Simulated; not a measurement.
# Competing defect configurations in cubic perovskite KZnF3, charge 0

Calculated with an electronic-structure code (density functional theory, PAW, plane waves); no spin–orbit coupling unless a column names it. Supercell K8CdZn7F24, charge 0, a = 8.105 Å, b = 8.105 Å, c = 8.105 Å, α = 90.00°, β = 90.00°, γ = 90.00°, the single k point (¼, ¼, ¼) without its symmetry partners. All starts hold the same atoms, so total energies compare directly. Each was relaxed with PBEsol in a fixed cell; other functionals are single points on PBEsol atoms.

Starts (places in fractions of the cell):
- start 1: Cd started on a Zn site at (0.250, 0.250, 0.250)
- start 2: Cd started on a K site and K started on a Zn site, 3.51 Å apart on the ideal sites at (0.500, 0.500, 0.500; 0.250, 0.250, 0.250)

Q: Which start is likely to end lowest, and by about how much?

A: PBEsol: start 1, by 1.71 eV over the next; r²SCAN: start 1, by 2.05 eV over the next.

| start | PBEsol energy above the lowest (eV) | r²SCAN energy above the lowest (eV) | moment (μB; PBEsol, r²SCAN) | nearest atoms at the end (Å) |
| --- | --- | --- | --- | --- |
| start 1 | 0.00 | 0.00 | 0 (no spin) | F 2.15, F 2.15, F 2.16, F 2.16 |
| start 2 | 1.71 | 2.05 | 0 (no spin) | F 2.23, F 2.26, F 2.28, F 2.29 |

The functionals agree on the lowest. By r²SCAN the Boltzmann weight of the second against the lowest is about 5e-11 at 1000 K, before site counts and vibrations.

Nearest atoms count from the first placed atom, else from the first vacant site. Each end is a point of small forces, not tested as a minimum, and a lower structure may exist that no start reached. The ideal cubic host may itself distort, and open points of one kind can be equal by symmetry.

Wall-clock times with 40 atoms in the input: r2SCAN single point (2 runs), 3.1 to 3.8 s each; PBEsol relaxation (2 runs), 8.2 to 12 s each. They ran on one NVIDIA GB300 GPU, with 8 threads of Arm Neoverse V2. Launch command: `dft run in.yaml --threads 8 --pin off --max-ram 118750MiB --runs-dir r --events-out ev --progress --plain --backend cuda --devices 0,`. This isn't a like-for-like benchmark. The machines were shared, and the program was a development build.
